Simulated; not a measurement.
All numbers below come from DFT PBE, scalar-relativistic, plane waves, PAW. All cells share a 420 eV cutoff and Γ-centred k meshes spaced at most about 0.3 Å⁻¹ (about 0.25 or finer for metals, 2π included). No spin polarisation.

All energies are static (0 K, no zero-point motion).

Compare these two cells of TaSi₅, each relaxed at this level.

A. Space group F-43m (No. 216), cubic, a = 7.005 Å. Ta has 16 Si at 2.91–3.03 Å; Si on a site of symmetry -43m is surrounded by 12 Si at 2.90 Å and 4 Ta at 3.03 Å; Si on a site of symmetry 3m is surrounded by 6 Si at 2.47–2.49 Å, 3 Si at 2.90 Å and 3 Ta at 2.91 Å.

B. Space group P-6m2 (No. 187), hexagonal, a = 2.914 Å, c = 12.532 Å. Around Ta lie 6 Si at 2.71 Å and 6 Ta at 2.91 Å; Si on a site of symmetry 3m has 3 Si at 2.64 Å, 3 Ta at 2.71 Å and 6 Si at 2.91 Å; Si on a second site of symmetry 3m has 6 Si at 2.64–2.70 Å and 6 Si at 2.91 Å; Si on a site of symmetry -6m2 is surrounded by 6 Si at 2.70 Å and 6 Si at 2.91 Å.

Problem. Which form is favoured at zero pressure, and by what margin per atom?

Solution. A is lower, by 33 meV/atom. A has space group F-43m (No. 216), 14.3 Å³/atom and no gap on its mesh; B has Ta and Si ordered on hcp sites, space group P-6m2 (No. 187), 15.4 Å³/atom and no gap. Counting Si atoms around Ta (those within 1.25 times the shortest such distance or 1.15 times the sum of covalent radii, 1.27 where that leaves under three), A has Ta 16 and B has Ta 6. A holds Si–Si bonds in all directions (shortest 2.47 Å); in B the shortest Si–Si distance is 2.64 Å, near bonding range too. The denser one is the lower, and pressure would at first widen the difference. Even the lower one lies +0.31 eV/atom against the reference forms of the elements (uncorrected), so neither is stable at this level. Both come from invented guesses. The lowest form computed isn't among them: it has space group Cm (No. 8), 15.1 Å³/atom and lies 205 meV/atom below the best shown.

These runs have no spin–orbit coupling, which can matter for Ta. Cells relaxed within their symmetry can be saddle points. Some candidate types were left out of the draw beforehand, so a known form may be missing.
